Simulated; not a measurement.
The calculation used DFT PBE, scalar-relativistic, plane waves, PAW. All cells share a 420 eV cutoff and Γ-centred k meshes spaced about 0.3 Å⁻¹ or finer (0.25 for metals, 2π included). No spin polarisation.

Temperature and zero-point effects are left out.

Two relaxed structures of MgReP₃:

A. Space group R3m (No. 160), trigonal, a = 5.396 Å, c = 10.877 Å. Around Mg lie 3 P at 2.71 Å, 6 P at 2.99 Å and 3 Re at 3.23 Å; around Re lie 3 P at 2.33 Å, 3 P at 2.51 Å and 3 Mg at 3.23 Å; P has 2 P at 2.30 Å, 1 Re at 2.33 Å, 1 Re at 2.51 Å, 1 Mg at 2.71 Å and 2 Mg at 2.99 Å.

B. Space group R-3m (No. 166), trigonal, a = 5.463 Å, c = 21.746 Å. Mg is surrounded by 3 P at 2.81 Å, 3 Re at 3.16 Å, 3 Mg at 3.18 Å, 1 Re at 3.44 Å and 6 P at 3.67 Å; around Re on its first site lie 6 P at 2.56 Å and 6 Mg at 3.16 Å; Re on its second site has 6 P at 2.36 Å and 2 Mg at 3.44 Å; around P lie 2 P at 2.14 Å, 1 Re at 2.36 Å, 1 Re at 2.56 Å, 1 Mg at 2.81 Å, 4 P at 3.32–3.36 Å and 2 Mg at 3.67 Å.

Question: Which is lower in energy, and by how much?

Answer: B is lower, by 33 meV/atom. A has space group R3m (No. 160), 18.3 Å³/atom and no gap on its mesh; B has space group R-3m (No. 166), 18.7 Å³/atom and no gap. Counting P atoms around Mg and Re (those within 1.25 times the shortest such distance or 1.15 times the sum of covalent radii; a plus sign parts nearer from farther groups), A has Mg 3+6, Re 6 and B has Mg 3, Re 6. A and B both hold P–P units of three or more atoms. Even the lower one lies +0.04 eV/atom against the reference forms of the elements (uncorrected), so neither is stable at this level. Both come from trial cells of a structure search, whose lowest cell (R3m, 18.4 Å³/atom) lies 143 meV/atom below the lower of the two.

These runs have no spin–orbit coupling, which can matter for Re. Trial moments fell under 0.15 μB along the way in R3m and R-3m; another start might hold them. Cells relaxed within their symmetry can be saddle points. Some structure types and database cells were kept out of the candidates from the start, so a known form may be missing.

Wall time of the runs with 5 to 10 atoms in the input, where recorded: PBE cell relaxation (3 runs), 18 to 89 s each; PBE single point (2 runs), 26 to 73 s each. They ran on one thread of Arm Neoverse V1. Launch command: `dft run input.yaml --threads 1 --pin off --max-ram 2560MiB --backend cpu --events-out ev --progress --plain --runs-dir out`. The times give a sense of scale, and aren't a controlled comparison. The hosts were shared, so the times are rough. The program was a development build.
